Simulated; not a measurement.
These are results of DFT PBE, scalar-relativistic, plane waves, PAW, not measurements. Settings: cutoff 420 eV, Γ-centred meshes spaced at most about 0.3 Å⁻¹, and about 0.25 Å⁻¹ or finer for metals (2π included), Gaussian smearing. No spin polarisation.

All energies are static (0 K, no zero-point motion).

Compare these two cells of Cs3TeP3, each relaxed at this level.

A.

Space group P3m1 (No. 156). a = 7.039 Å, b = 7.039 Å, c = 7.342 Å, α = 90.00°, β = 90.00°, γ = 120.00°
| atom | site | symmetry | x | y | z |
| --- | --- | --- | --- | --- | --- |
| Cs | 1b | 3m. | 0.3333 | 0.6667 | 0.9306 |
| Cs | 1c | 3m. | 0.6667 | 0.3333 | 0.0700 |
| Cs | 1a | 3m. | 0.0000 | 0.0000 | 0.5091 |
| Te | 1a | 3m. | 0.0000 | 0.0000 | 0.0115 |
| P | 3d | .m. | 0.5639 | 0.4361 | 0.5716 |

B.

Space group P-62m (No. 189). a = 8.534 Å, b = 8.534 Å, c = 4.808 Å, α = 90.00°, β = 90.00°, γ = 120.00°
| atom | site | symmetry | x | y | z |
| --- | --- | --- | --- | --- | --- |
| Cs | 3g | m2m | 0.6188 | 0.0000 | 0.5000 |
| Te | 1a | -62m | 0.0000 | 0.0000 | 0.0000 |
| P | 3f | m2m | 0.2796 | 0.0000 | 0.0000 |

Problem. Which would you expect to be lower, and how large is the difference?

Solution. A is lower, by 290 meV/atom. A has space group P3m1 (No. 156), 45.0 Å³/atom and no gap on its mesh; B has space group P-62m (No. 189), 43.3 Å³/atom and a gap of 0.31 eV. Counting P or Te atoms around Cs (for each partner element, those within 1.25 times its shortest distance or 1.15 times the sum of covalent radii, where it is the nearest in units of that sum or under 1.3; a slash parts the counts of unlike sites), A has Cs 6/8/9 and B has Cs 8. A holds P–P units of three or more atoms (shortest 2.17 Å); in B the shortest P–P distance is 4.13 Å. The lower one is the more open, so pressure narrows the difference. Both come from invented guesses.

These runs have no spin–orbit coupling, which can matter for Te. Kohn–Sham gaps at this level usually fall short of measured ones. The missing spin–orbit coupling can work the other way here. Cells relaxed within their symmetry can be saddle points.
